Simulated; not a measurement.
TaSi2: start and end of a relaxation

The guess for TaSi2 was proposed by analogy with related compounds (I4/mmm, No. 139). Its size is a guess.

start.cif

```cif
data_structure
_symmetry_space_group_name_H-M 'I4/mmm'
_symmetry_Int_Tables_number 139
_cell_length_a 3.3200
_cell_length_b 3.3200
_cell_length_c 8.1500
_cell_angle_alpha 90.000
_cell_angle_beta 90.000
_cell_angle_gamma 90.000
_cell_volume 89.83
loop_
_atom_site_label
_atom_site_type_symbol
_atom_site_symmetry_multiplicity
_atom_site_Wyckoff_symbol
_atom_site_fract_x
_atom_site_fract_y
_atom_site_fract_z
_atom_site_occupancy
Ta1 Ta 2 a 0.00000 0.00000 0.00000 1
Si1 Si 4 e 0.00000 0.00000 0.33330 1
```

All numbers below come from DFT PBE, scalar-relativistic, plane waves, PAW. Cutoff 420 eV, Gaussian smearing, Γ-centred meshes. Cell and atoms relax first on a coarse mesh, the cell is then made exact in the group found at 0.06 to 0.08 Å, and last on a converged mesh; the steps can't lower the symmetry of their start. No spin polarisation.

end.cif

```cif
data_structure
_symmetry_space_group_name_H-M 'I4/mmm'
_symmetry_Int_Tables_number 139
_cell_length_a 3.2837
_cell_length_b 3.2837
_cell_length_c 8.2120
_cell_angle_alpha 90.000
_cell_angle_beta 90.000
_cell_angle_gamma 90.000
_cell_volume 88.54
loop_
_atom_site_label
_atom_site_type_symbol
_atom_site_symmetry_multiplicity
_atom_site_Wyckoff_symbol
_atom_site_fract_x
_atom_site_fract_y
_atom_site_fract_z
_atom_site_occupancy
Ta1 Ta 2 a 0.00000 0.00000 0.00000 1
Si1 Si 4 e 0.00000 0.00000 0.33176 1
```

The symmetry stays I4/mmm (No. 139). The end has the MoSi2 (C11b) type. The volume per atom shrinks by 1.4 %, from 15.0 to 14.8 Å³. The shortest distance goes from 2.71 Å (Ta–Si and Si–Si) to 2.68 Å (Si–Si).

```json
{
  "Volume per atom": "14.76 Å³",
  "Density": "8.89 g/cm³",
  "Energy over the elements": "−0.41 eV/atom",
  "Gap on the 16×16×16 mesh of the 3-atom cell": "0 eV (a metal)"
}
```

Formation energies are uncorrected and refer to the elements' standard structures at the same level.

The last run used Gaussian smearing of 0.10 eV. Spin–orbit coupling, which can matter for Ta, is left out. The cell is a metal run without spin; a magnetic state may lie lower. A later test with randomly moved atoms came back to the same energy, though modes that don't fit the test's cell weren't probed. Another cell of the same search, in P6_222, lies 70 meV/atom lower, so this cell isn't the stable form at this level.

Time and hardware: 3 of the runs behind this (PBE cell relaxation; inputs of 3 to 9 atoms) took 4.2 to 28 s of wall time each, on one thread of AMD EPYC 9R45 (Zen 5). Launch command: `dft run input.yaml --threads 1 --pin off --max-ram 2560MiB --backend cpu --events-out ev --progress --plain --runs-dir out`. The hosts were shared, and the program was a development build.
